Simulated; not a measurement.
**The perfect zigzag graphene nanoribbon (N = 8, H edges)**

What gap, if any, does the zigzag graphene nanoribbon (N = 8, H edges) have, and how does it change with the functional and under strain?

Program: an electronic-structure code. Level of theory: DFT PBE, plane waves, PAW; relaxation of a wire's period, in the first sound run; inputs show where later runs differ. Results are calculated unless marked as measured.

## 1. The starting structure

The cell holds 18 atoms: 2 H and 16 C. Cell: a = 24.760 Å, b = 7.000 Å, c = 2.460 Å, α = 90.0°, β = 90.0°, γ = 90.0°. Vacuum lies along a and b. The structure's axis is c.

## 2. The relaxed wire

Band widths follow the bond lengths, so the wire is relaxed first. The atoms and the third cell vector are free; the box across stays fixed as vacuum. Moments are seeded so that a magnetic state can form if it lies lower. A Fermi-Dirac smearing is set since the result may be a metal. The pressure printed is a third of the stress's trace over the whole box, vacuum included; only the stress along the axis is relaxed.

The input, input.yaml:

```yaml
crystal:
  lattice:
    - [24.76, 0.0, 0.0]
    - [0.0, 7.0, 0.0]
    - [0.0, 0.0, 2.4595121467]
  atoms:
    - { symbol: H, position: [0.141357027, 0.5, 0.0] }
    - { symbol: C, position: [0.18457189, 0.5, 0.0], spin: 0.5 }
    - { symbol: C, position: [0.299273021, 0.5, 0.0] }
    - { symbol: C, position: [0.356623586, 0.5, 0.0] }
    - { symbol: C, position: [0.471324717, 0.5, 0.0] }
    - { symbol: C, position: [0.528675283, 0.5, 0.0] }
    - { symbol: C, position: [0.643376414, 0.5, 0.0] }
    - { symbol: C, position: [0.700726979, 0.5, 0.0] }
    - { symbol: C, position: [0.81542811, 0.5, 0.0], spin: -0.5 }
    - { symbol: H, position: [0.858642973, 0.5, 0.0] }
    - { symbol: C, position: [0.213247173, 0.5, 0.5] }
    - { symbol: C, position: [0.270597738, 0.5, 0.5] }
    - { symbol: C, position: [0.385298869, 0.5, 0.5] }
    - { symbol: C, position: [0.442649435, 0.5, 0.5] }
    - { symbol: C, position: [0.557350565, 0.5, 0.5] }
    - { symbol: C, position: [0.614701131, 0.5, 0.5] }
    - { symbol: C, position: [0.729402262, 0.5, 0.5] }
    - { symbol: C, position: [0.786752827, 0.5, 0.5] }
magnetization:
  spin_polarized: true
kpoints:
  mp_grid: { grid: [1, 1, 33] }
scf:
  occupations: { method: fermi_dirac, width: 0.05 }
hamiltonian:
  xc: pbe
relax:
  cell: { fix: [a, b, alpha, beta, gamma] }
  max_steps: 60
```

The run is started by

```console
dft run input.yaml --threads 4 --pin off --max-ram 16384MiB --backend cpu --events-out ev --progress --plain --runs-dir out
```

Numbers of over 12 decimals in the logs are rounded to 6 here.

The program printed:

```text
Engine: dft, x86_64-unknown-linux-gnu
Pseudopotentials: kind: paw
Pseudopotential: H, paw, valence charge 1, recommended cutoff 420 eV (normal), H.paw
Pseudopotential: C, paw, valence charge 4, recommended cutoff 420 eV (normal), C.paw
Functional definition: PBE
  parameter kappa = 0.804
  parameter beta = 0.066725
  exchange = pbe_x(kappa = kappa, mu = beta*pi^2/3)
  correlation = pbe_c(beta = beta)
Crystal: 18 atoms, lattice volume = 426.283 Å³
Basis set: ecut = 420 eV, 8293 PW (Γ), exchange–correlation on 360×96×36 points (8 copies of the dense FFT grid, shifted against one another)
Bands: 52, of which v1, the nominal top of the filled ones, is band 33 counted from 1 (32 counted from 0)
Symmetry: 4 space group operations
Space group: Pmm2 (ITA 25), of the structure as read, at distance tolerance 7.5e-5 Å
Magnetic group: BNS 47.251 (UNI 349), of the structure as read, at distance tolerance 7.5e-5 Å
k-points: 17 of 33
Non-local potential: H, projectors of the file, l = 0: 2, l = 1: 1
Non-local potential: C, projectors of the file, l = 0: 2, l = 1: 2, l = 2: 1
PAW form: soft (Blöchl's): semilocal exchange-correlation on the pseudo side does not see the compensation charge
PAW one-centre angular grid: H, 110 points (default); XC on 64 Gauss nodes
PAW one-centre angular grid: C, 110 points (default); XC on 64 Gauss nodes
Initial density: superposition of atomic densities (neutral atoms: chi_scale 0, normalization atom)
Starting moments: Σ|m| = 1 μB on 2 of 18 sites
Starting magnetic order: antiferromagnet; an inversion exchanges its spin sublattices: spin-degenerate at every k-point
Initial wavefunctions: pseudopotential atomic-orbital guess
Functional: x = pbe(κ = 0.804, μ = 0.219515), c = pbe(β = 0.066725)
SCF iter   1: F=—  HF=-4056.618982 eV  |F-HF|=—  |Δ(HF+E_count)|=         —  Δρ=3.99e-2 (↑3.99e-2 ↓3.99e-2)  dr2=2.58e1  dr2_m=6.78e-2  M=-0.000 μB ∫|m|=0.707 μB  β_m=0.30  ethr=3.10e-3  ⟨swp⟩=10.1  Hψ=10160  notcnv=0  defer=176
preconditioner: auto → Resta (q_TF=auto, 1.999 Å⁻¹)  ε∞=1.8  [insulator: Δε(μ)=0.338 eV  Ē_g=16.308 eV  σ=0.050 eV  W_gap=0.93  n_scr=58 (ndim 8)  ℏωp=14.6 eV  f_vac=0.533  D(μ)=0.32/eV (n_scr^D=2)  ε∞_Penn≈1.8  vacuum switching on, ρ_ref=1.9e-2 e/Å³]
spin=Collinear: Resta preconditioning applied to the charge; magnetization (m = ρ↑ − ρ↓) channel mixes plain (no charge-response kernel on spin).
SCF iter   2: F=—  HF=-4050.329576 eV  |F-HF|=—  |Δ(HF+E_count)|=    6.29e0  Δρ=2.59e-2 (↑2.59e-2 ↓2.59e-2)  dr2=1.05e1  dr2_m=3.62e-2  M=-0.000 μB ∫|m|=0.731 μB  β_m=0.30  ethr=3.10e-3  ⟨swp⟩=2.9  Hψ=3533  notcnv=0  defer=398
SCF iter   3: F=—  HF=-4046.310982 eV  |F-HF|=—  |Δ(HF+E_count)|=    4.02e0  Δρ=5.62e-3 (↑5.62e-3 ↓5.61e-3)  dr2=2.54e-1  dr2_m=2.02e-2  M=0.000 μB ∫|m|=0.739 μB  β_m=0.30  ethr=3.10e-3  ⟨swp⟩=4.9  Hψ=3815  notcnv=0  defer=398
SCF iter   4: F=—  HF=-4046.288859 eV  |F-HF|=—  |Δ(HF+E_count)|=   2.21e-2  Δρ=2.46e-3 (↑2.46e-3 ↓2.45e-3)  dr2=3.91e-2  dr2_m=1.09e-2  M=-0.000 μB ∫|m|=0.767 μB  β_m=1.00  ethr=3.85e-4  ⟨swp⟩=3.9  Hψ=3174  notcnv=0  defer=386
SCF iter   5: F=—  HF=-4046.301231 eV  |F-HF|=—  |Δ(HF+E_count)|=   1.24e-2  Δρ=9.82e-4 (↑9.57e-4 ↓9.82e-4)  dr2=8.04e-3  dr2_m=6.29e-4  M=0.000 μB ∫|m|=0.836 μB  β_m=0.30  ethr=5.92e-5  ⟨swp⟩=3.2  Hψ=2695  notcnv=0  defer=386
SCF iter   6: F=—  HF=-4046.303011 eV  |F-HF|=—  |Δ(HF+E_count)|=   1.78e-3  Δρ=6.70e-4 (↑6.70e-4 ↓6.37e-4)  dr2=3.46e-3  dr2_m=4.69e-4  M=-0.000 μB ∫|m|=0.851 μB  β_m=1.00  ethr=1.22e-5  ⟨swp⟩=1.0  Hψ=1457  notcnv=0  defer=386
SCF iter   7: F=—  HF=-4046.304762 eV  |F-HF|=—  |Δ(HF+E_count)|=   1.75e-3  Δρ=2.80e-4 (↑2.23e-4 ↓2.80e-4)  dr2=1.27e-3  dr2_m=1.15e-4  M=0.000 μB ∫|m|=0.890 μB  β_m=1.00  ethr=5.24e-6  ⟨swp⟩=2.9  Hψ=2778  notcnv=0  defer=386
SCF iter   8: F=—  HF=-4046.305066 eV  |F-HF|=—  |Δ(HF+E_count)|=   3.04e-4  Δρ=1.28e-4 (↑1.28e-4 ↓1.21e-4)  dr2=8.94e-5  dr2_m=3.67e-5  M=-0.000 μB ∫|m|=0.913 μB  β_m=1.00  ethr=1.92e-6  ⟨swp⟩=2.4  Hψ=2194  notcnv=0  defer=386
SCF iter   9: F=—  HF=-4046.305260 eV  |F-HF|=—  |Δ(HF+E_count)|=   1.94e-4  Δρ=7.22e-5 (↑7.22e-5 ↓7.19e-5)  dr2=2.17e-5  dr2_m=1.11e-5  M=0.000 μB ∫|m|=0.926 μB  β_m=1.00  ethr=1.35e-7  ⟨swp⟩=2.2  Hψ=2723  notcnv=0  defer=386
SCF iter  10: F=—  HF=-4046.305329 eV  |F-HF|=—  |Δ(HF+E_count)|=   6.85e-5  Δρ=3.42e-5 (↑3.39e-5 ↓3.42e-5)  dr2=2.44e-6  dr2_m=3.53e-6  M=0.000 μB ∫|m|=0.933 μB  β_m=0.30  ethr=3.29e-8  ⟨swp⟩=2.0  Hψ=2501  notcnv=0  defer=386
Mixer restart at iter 10: flushing history
spin-set hold released at iteration 10 (site moments contracting): the magnetisation degrees of freedom join the quasi-Newton model from the next iteration; the mixer history was flushed
SCF iter  11: F=—  HF=-4046.305364 eV  |F-HF|=—  |Δ(HF+E_count)|=   3.53e-5  Δρ=2.93e-5 (↑2.93e-5 ↓2.89e-5)  dr2=1.09e-6  dr2_m=2.84e-6  M=-0.000 μB ∫|m|=0.935 μB  β_m=0.65  ethr=3.70e-9  ⟨swp⟩=2.2  Hψ=2370  notcnv=0  defer=386
SCF iter  12: F=—  HF=-4046.305405 eV  |F-HF|=—  |Δ(HF+E_count)|=   4.08e-5  Δρ=1.82e-5 (↑1.14e-5 ↓1.82e-5)  dr2=8.20e-6  dr2_m=7.19e-7  M=0.000 μB ∫|m|=0.940 μB  β_m=0.54  ethr=1.65e-9  ⟨swp⟩=3.3  Hψ=3264  notcnv=0  defer=386
SCF iter  13: F=—  HF=-4046.305404 eV  |F-HF|=—  |Δ(HF+E_count)|=   6.46e-7  Δρ=1.42e-5 (↑1.42e-5 ↓1.10e-5)  dr2=1.63e-6  dr2_m=5.97e-7  M=-0.000 μB ∫|m|=0.941 μB  β_m=0.59  ethr=1.65e-9  ⟨swp⟩=2.6  Hψ=2463  notcnv=0  defer=386
SCF iter  14: F=—  HF=-4046.305405 eV  |F-HF|=—  |Δ(HF+E_count)|=   6.73e-7  Δρ=8.22e-6 (↑8.22e-6 ↓8.08e-6)  dr2=1.84e-7  dr2_m=2.37e-7  M=-0.000 μB ∫|m|=0.942 μB  β_m=0.65  ethr=1.65e-9  ⟨swp⟩=2.0  Hψ=2490  notcnv=0  defer=386
SCF iter  15: F=—  HF=-4046.305405 eV  |F-HF|=—  |Δ(HF+E_count)|=   4.87e-7  Δρ=2.29e-6 (↑2.10e-6 ↓2.29e-6)  dr2=9.80e-8  dr2_m=1.31e-8  M=0.000 μB ∫|m|=0.944 μB  β_m=0.53  ethr=1.52e-10  ⟨swp⟩=4.2  Hψ=5351  notcnv=0
SCF iter  16: F=—  HF=-4046.305405 eV  |F-HF|=—  |Δ(HF+E_count)|=   1.64e-8  Δρ=8.32e-7 (↑8.32e-7 ↓8.00e-7)  dr2=3.18e-8  dr2_m=1.47e-9  M=-0.000 μB ∫|m|=0.944 μB  β_m=0.43  ethr=1.49e-10  ⟨swp⟩=3.9  Hψ=4627  notcnv=0
SCF iter  17: F=—  HF=-4046.305405 eV  |F-HF|=—  |Δ(HF+E_count)|=   1.78e-9  Δρ=4.35e-7 (↑4.35e-7 ↓4.20e-7)  dr2=1.31e-9  dr2_m=5.35e-10  M=-0.000 μB ∫|m|=0.945 μB  β_m=0.46  ethr=4.82e-11  ⟨swp⟩=3.0  Hψ=4046  notcnv=0
SCF iter  18: F=-4046.305405 eV  HF=-4046.305405 eV  |F-HF|=2.76e-10  |Δ(HF+E_count)|=  7.22e-10  Δρ=2.79e-7 (↑2.79e-7 ↓2.77e-7)  dr2=2.72e-10  dr2_m=2.52e-10  M=0.000 μB ∫|m|=0.945 μB  ethr=1.98e-12  ⟨swp⟩=2.5  Hψ=3247  notcnv=0
SCF 1 converged in 18 iterations: F = -4046.305405 eV  dr2 = 2.72e-10
[...]
spin=Collinear: Resta preconditioning applied to the charge; magnetization (m = ρ↑ − ρ↓) channel mixes plain (no charge-response kernel on spin).
SCF iter   2: F=—  HF=-4046.367406 eV  |F-HF|=—  |Δ(HF+E_count)|=   1.07e-4  Δρ=5.70e-6 (↑5.70e-6 ↓5.70e-6)  dr2=2.30e-8  dr2_m=1.51e-10  M=-0.000 μB ∫|m|=0.920 μB  β_m=0.52  ethr=7.88e-11  ⟨swp⟩=3.3  Hψ=4003  notcnv=0  defer=32
SCF iter   3: F=—  HF=-4046.367487 eV  |F-HF|=—  |Δ(HF+E_count)|=   8.07e-5  Δρ=1.96e-6 (↑1.96e-6 ↓1.93e-6)  dr2=2.92e-8  dr2_m=5.61e-11  M=0.000 μB ∫|m|=0.920 μB  β_m=0.46  ethr=3.48e-11  ⟨swp⟩=2.7  Hψ=2995  notcnv=0  defer=32
SCF iter   4: F=—  HF=-4046.367501 eV  |F-HF|=—  |Δ(HF+E_count)|=   1.39e-5  Δρ=6.16e-7 (↑5.80e-7 ↓6.16e-7)  dr2=9.58e-9  dr2_m=2.67e-11  M=-0.000 μB ∫|m|=0.920 μB  β_m=0.37  ethr=3.48e-11  ⟨swp⟩=2.3  Hψ=2165  notcnv=0  defer=32
SCF iter   5: F=—  HF=-4046.367504 eV  |F-HF|=—  |Δ(HF+E_count)|=   3.52e-6  Δρ=2.60e-7 (↑2.43e-7 ↓2.60e-7)  dr2=6.62e-10  dr2_m=1.71e-11  M=-0.000 μB ∫|m|=0.920 μB  β_m=0.50  ethr=1.45e-11  ⟨swp⟩=2.3  Hψ=2554  notcnv=0  defer=32
SCF iter   6: F=—  HF=-4046.367504 eV  |F-HF|=—  |Δ(HF+E_count)|=   9.43e-8  Δρ=1.17e-7 (↑1.03e-7 ↓1.17e-7)  dr2=2.99e-10  dr2_m=9.04e-12  M=-0.000 μB ∫|m|=0.920 μB  β_m=0.50  ethr=1.00e-12  ⟨swp⟩=2.8  Hψ=2691  notcnv=0  defer=32
iter 7 met the thresholds in force, and the SCF goes on: an eigenvalue changes by 0.055 meV, over its tolerance of 0.051 meV (output.eigenvalues, Limitations)
SCF iter   7: F=-4046.367504 eV  HF=-4046.367504 eV  |F-HF|=4.65e-9  |Δ(HF+E_count)|=  3.05e-11  Δρ=4.66e-8 (↑4.58e-8 ↓4.66e-8)  dr2=2.54e-11  dr2_m=4.56e-12  M=0.000 μB ∫|m|=0.920 μB  β_m=0.51  ethr=1.00e-12  ⟨swp⟩=4.1  Hψ=4776  notcnv=0
iter 8 met the thresholds in force, and the SCF goes on: an eigenvalue changes by 0.06 meV, over its tolerance of 0.05 meV (output.eigenvalues, Limitations)
SCF iter   8: F=-4046.367504 eV  HF=-4046.367504 eV  |F-HF|=4.29e-9  |Δ(HF+E_count)|=  3.82e-10  Δρ=2.65e-8 (↑2.65e-8 ↓2.31e-8)  dr2=2.50e-12  dr2_m=1.91e-12  M=0.000 μB ∫|m|=0.920 μB  β_m=1.00  ethr=1.00e-12  ⟨swp⟩=2.9  Hψ=4691  notcnv=0
Mixer restart at iter 8: flushing history
SCF iter   9: F=-4046.367504 eV  HF=-4046.367504 eV  |F-HF|=1.68e-11  |Δ(HF+E_count)|=   4.36e-9  Δρ=2.47e-8 (↑1.77e-8 ↓2.47e-8)  dr2=2.48e-11  dr2_m=6.18e-13  M=-0.000 μB ∫|m|=0.920 μB  ethr=1.00e-12  ⟨swp⟩=2.2  Hψ=5046  notcnv=0
SCF 6 converged in 9 iterations: F = -4046.367504 eV  dr2 = 2.48e-11
relax step   6: F+E_penalty+E_count = -4046.36750445 eV  Δ(F+E_penalty+E_count) = -7.960e-4 eV  max|allowed force component| = 1.937e-3 eV/Å  Δτ_max = 0.0000 Å  P = +0.041 GPa  Ω = 427.118 Å³  fix = [a, b, alpha, beta, gamma]  reactions: a -0.002, b +0.127 GPa  stress off target by 1.86e-3 GPa on what of the cell is left free  SCF on the basis re-selected at this cell (its energy is not comparable with the rows above)  (9 SCF iters)
basis re-selected at this cell: Δ(F+E_penalty+E_count) = -7.960e-4 eV, ΔP = +0.003 GPa vs the last step (what re-selecting the basis moved, of the pressure what is left beyond the Pulay correction that the steps carried, after the strain that the cell walked since its last selection, with what the two solves' SCF thresholds leave and, on support functions, any second-order correction that the steps lacked; it is no m [...]
SCF converged after 9 iterations
an eigenvalue changed by more than its tolerance at an iteration that met the thresholds in force, so the SCF went on 2 times, its first undamped step at iteration 8: the last check found none over its tolerance
Magnetization: -0.0000 μB (33.0000 up, 33.0000 down)
Absolute magnetization: 0.9200 μB (∫|ρ↑−ρ↓|, with the PAW one-centre terms)
Spin contamination: 0.2737 ħ² per cell (⟨S²⟩ above its minimum at these occupations)
Per-site moments (μB) at R_I (Å): [(-0.00213777, 0.450520), (0.055357, 0.450520), (-0.011766, 0.585999), (0.012160, 0.586607), (-0.00581961, 0.586752), (0.0058196, 0.586752), (-0.012160, 0.586607), (0.011766, 0.585999), (-0.055358, 0.450520), (0.00213778, 0.450520), (-0.023027, 0.580865), (0.030355, 0.585999), (-0.00707196, 0.586607), (0.00697187, 0.586752), (-0.00697189, 0.586752), (0.00707196, 0.586607), (-0.030355, 0.585999), (0.023027, 0.580865)]
Free energy (F): -4046.367504 eV
Harris-Foulkes:  -4046.367504 eV  (|F-HF|=1.68e-11)
Internal energy: -4046.365605 eV  (E = F + TS)
E sigma→0 (E₀):  -4046.366555 eV
Entropy (-TS):   -0.001900 eV (-0.106 meV/atom)
Fermi energy:    -0.300789 eV
--- Per-component energies (eV) ---
  E_band       = -610.283513
  E_kinetic    = 1478.868684
  E_local      = -15066.156674  (includes V_loc(G=0)·N_el)
  E_nonlocal   = 440.202797
  E_hartree    = 6809.471844
  E_xc         = -784.633930
  E_vxc        = -972.041217  (∫ρ·V_xc dr)
  E_paw        = -1590.504819  (= ΣΔE_a)
  E_vpaw       = -110.098283  (= ΣTr[D̂ρ^β])
  E_aug_tail   = -0.002622  (compensation charges beyond the density's cutoff)
  E_ewald      = 4666.389115
  E_smearing   = -0.001900  (= −TS)
  E_closure    = 0.000000  (closes the sum)
  Σ components = -4046.367504   (vs F -4046.367504, Δ=0.00e0)
--- Forces (eV/Å), atoms counted from 1 ---
  atom   1  H      0.00191448     0.00000000    -0.00000000
  atom   2  C     -0.00089542    -0.00000000     0.00000000
  atom   3  C      0.00123419    -0.00000000    -0.00000000
  atom   4  C     -0.00137407     0.00000000     0.00000000
  atom   5  C      0.00153116     0.00000000    -0.00000000
  atom   6  C     -0.00152336     0.00000000     0.00000000
  atom   7  C      0.00138637     0.00000000    -0.00000000
  atom   8  C     -0.00124002     0.00000000     0.00000000
  atom   9  C      0.00089691     0.00000000    -0.00000000
  atom  10  H     -0.00193716     0.00000000     0.00000000
  atom  11  C     -0.00122346     0.00000000     0.00000000
  atom  12  C     -0.00067341     0.00000000     0.00000000
  atom  13  C      0.00180202     0.00000000    -0.00000000
  atom  14  C     -0.00153172     0.00000000     0.00000000
  atom  15  C      0.00154862     0.00000000    -0.00000000
  atom  16  C     -0.00180478     0.00000000     0.00000000
  atom  17  C      0.00067091     0.00000000    -0.00000000
  atom  18  C      0.00121873     0.00000000    -0.00000000
  max |Σ_I F_I| component: 7.51e-9 eV/Å
--- Stress (GPa, compression-positive) ---
       -0.001625       0.000000       0.000000
        0.000000       0.127201       0.000000
        0.000000       0.000000      -0.001863
  P = ⅓ Tr σ = 0.0412 GPa (0.412 kbar)
--- Relaxed structure (5 steps of the walk, 5 accepted, 1 SCFs on fresh bases) ---
  F+E_penalty+E_count = -4046.36750445 eV   max|allowed force component| = 1.937e-3 eV/Å   (the final SCF, on the basis selected at the relaxed cell)
  cell:  # Å, volume = 427.1176 Å³
    - [24.76, 0, 0]
    - [0, 7.0, 0]
    - [0, 0, 2.464330]
  atoms:
    - { symbol: H, position: [0.139934, 0.5, 7.950816987675876e-19] }
    - { symbol: C, position: [0.184045, 0.5, 2.947046939991303e-19] }
    - { symbol: C, position: [0.298378, 0.5, 4.999623653423196e-19] }
    - { symbol: C, position: [0.356140, 0.5, 2.7007191497617976e-19] }
    - { symbol: C, position: [0.471180, 0.5, 0] }
    - { symbol: C, position: [0.528820, 0.5, 0] }
    - { symbol: C, position: [0.643860, 0.5, -2.7005254583637173e-19] }
    - { symbol: C, position: [0.701622, 0.5, -4.999606214943866e-19] }
    - { symbol: C, position: [0.815956, 0.5, -2.9473995644432907e-19] }
    - { symbol: H, position: [0.860066, 0.5, -7.951340703237287e-19] }
    - { symbol: C, position: [0.211576, 0.5, 0.5] }
    - { symbol: C, position: [0.269823, 0.5, 0.5] }
    - { symbol: C, position: [0.384815, 0.5, 0.5] }
    - { symbol: C, position: [0.442477, 0.5, 0.5] }
    - { symbol: C, position: [0.557523, 0.5, 0.5] }
    - { symbol: C, position: [0.615185, 0.5, 0.5] }
    - { symbol: C, position: [0.730177, 0.5, 0.5] }
    - { symbol: C, position: [0.788424, 0.5, 0.5] }
```

Run time: 66 s. Hardware: 4 threads of Intel Xeon 6975P-C (Granite Rapids), shared host; peak memory 1.2 GiB; 4.2 min of CPU time.

The steps of the relaxation:

| step | energy less that of the first step (eV) | largest force component (eV/Å) | pressure (GPa) | volume (Å³) |
| --- | --- | --- | --- | --- |
| 1 | 0.0000 | 1.6214 | 0.77 | 426.28 |
| 2 | -0.0494 | 0.7383 | 0.26 | 426.97 |
| 3 | -0.0614 | 0.0295 | 0.10 | 426.94 |
| 4 | -0.0612 | 0.0073 | 0.01 | 427.18 |
| 5 | -0.0613 | 0.0019 | 0.04 | 427.12 |
| 6* | -0.0621 | 0.0019 | 0.04 | 427.12 |

Relaxation steps marked * repeat the geometry before them on a plane-wave basis chosen anew for their cell, so energy and pressure can jump there.

The run keeps the 4 symmetry operations that it works with, so distortions that break them were not tested.

| cell as run | before | after | change |
| --- | --- | --- | --- |
| c (Å) | 2.460 | 2.464 | +0.2 % |

The atoms that moved most (Å, along periodic axes as changes of fractional coordinates times the final cell, across vacuum about the mean position):

| atom | dx | dy | dz | length |
| --- | --- | --- | --- | --- |
| C18 | 0.041 | 0.000 | 0.000 | 0.041 |
| C11 | -0.041 | 0.000 | 0.000 | 0.041 |
| H10 | 0.035 | 0.000 | 0.000 | 0.035 |
| H1 | -0.035 | 0.000 | 0.000 | 0.035 |
| C3 | -0.022 | 0.000 | 0.000 | 0.022 |
| C8 | 0.022 | 0.000 | 0.000 | 0.022 |
| C17 | 0.019 | 0.000 | 0.000 | 0.019 |
| C12 | -0.019 | 0.000 | 0.000 | 0.019 |

The relaxed structure:

```cif
data_structure
_symmetry_space_group_name_H-M 'P 1'
_symmetry_Int_Tables_number 1
_cell_length_a 24.7600
_cell_length_b 7.0000
_cell_length_c 2.4643
_cell_angle_alpha 90.000
_cell_angle_beta 90.000
_cell_angle_gamma 90.000
_cell_volume 427.12
loop_
_atom_site_label
_atom_site_type_symbol
_atom_site_fract_x
_atom_site_fract_y
_atom_site_fract_z
_atom_site_occupancy
H1 H 0.13993 0.50000 0.00000 1
C2 C 0.18404 0.50000 0.00000 1
C3 C 0.29838 0.50000 0.00000 1
C4 C 0.35614 0.50000 0.00000 1
C5 C 0.47118 0.50000 0.00000 1
C6 C 0.52882 0.50000 0.00000 1
C7 C 0.64386 0.50000 0.00000 1
C8 C 0.70162 0.50000 0.00000 1
C9 C 0.81596 0.50000 0.00000 1
H10 H 0.86007 0.50000 0.00000 1
C11 C 0.21158 0.50000 0.50000 1
C12 C 0.26982 0.50000 0.50000 1
C13 C 0.38481 0.50000 0.50000 1
C14 C 0.44248 0.50000 0.50000 1
C15 C 0.55752 0.50000 0.50000 1
C16 C 0.61519 0.50000 0.50000 1
C17 C 0.73018 0.50000 0.50000 1
C18 C 0.78842 0.50000 0.50000 1
```

This step gave:

* energy at zero smearing: -4046.3666 eV
* absolute moment: 0.9200 μB
* cell length along the wire: 2.464 Å

The cell's length comes to 2.464 Å with an absolute moment of 0.92 μB a cell.

[end of part 1 of 4]

[Logs are printed without paths, hosts, clocks, repeated set-up lines and the standing remarks that a program may print on its own settings, such as how far it seeks lower states.]

[Hosts, paths, dates, database ids (printed as entryN), source tags and the programs' standing remarks are cut or masked in the printed files.]
